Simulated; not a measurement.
TiTe:

```
Ti Te
1.0
     0.00000    3.31060    3.31060
     3.31060    0.00000    3.31060
     3.31060    3.31060    0.00000
Ti Te
1 1
Direct
  0.00000 0.00000 0.00000
  0.25000 0.25000 0.25000
```

The cell comes from a database or a generator and needn't be the stable form of this composition.

```yaml
Program: an electronic-structure code
Task: relaxation of cell and atoms
Functional: r2SCAN
Dispersion: rVV10
Potentials_or_basis: built-in PAW
Cutoff: "500 eV (not typed: the program's choice for these potentials)"
k_mesh: 7 × 7 × 7
Occupations: fermi-dirac, width 0.05 eV
Spin: no spin polarisation
```

At the start: volume 36.28 Å³/atom.

**Question.** How do energy, volume and symmetry change on relaxing?

**Answer.** It ends after 6 steps and the volume is 29.80 Å³/atom (-17.9 %); space group F-43m (No. 216, to 0.05 Å).

The path:
| step | energy change (eV) | largest force (eV/Å) | volume (Å³) |
| --- | --- | --- | --- |
| 1 | 0.0000 | 0.0000 | 72.57 |
| 2 | -0.3514 | 0.0000 | 62.46 |
| 3 | -0.3719 | 0.0000 | 58.45 |
| 4 | -0.3758 | 0.0000 | 59.69 |
| 5 | -0.3759 | 0.0000 | 59.60 |
| 6 | -0.3741 | 0.0000 | 59.60 |

Final structure:
```
Ti Te
1.0
     0.00000    3.10029    3.10029
     3.10029    0.00000    3.10029
     3.10029    3.10029    0.00000
Ti Te
1 1
Cartesian
  0.0000 0.0000 0.0000
  1.5501 1.5501 1.5501
```

Caveat: the volume moved by over 15 %; the plane-wave basis is chosen anew once the cell has moved, so the energies of steps on either side of that aren't comparable; the PAW data sets come from PBE, with cores solved anew for the run's functional, which leaves a small shift of forces and pressure.

The run behind this (2 atoms in its input) took 36 s (wall time) on 2 threads of Arm Neoverse V2, with a peak memory of 0.66 GiB. Command: `dft run input.yaml --threads 2 --pin off --max-ram 5632MiB --backend cpu --events-out ev --progress --plain --runs-dir out`. The host was shared with other jobs. The program was a development build.
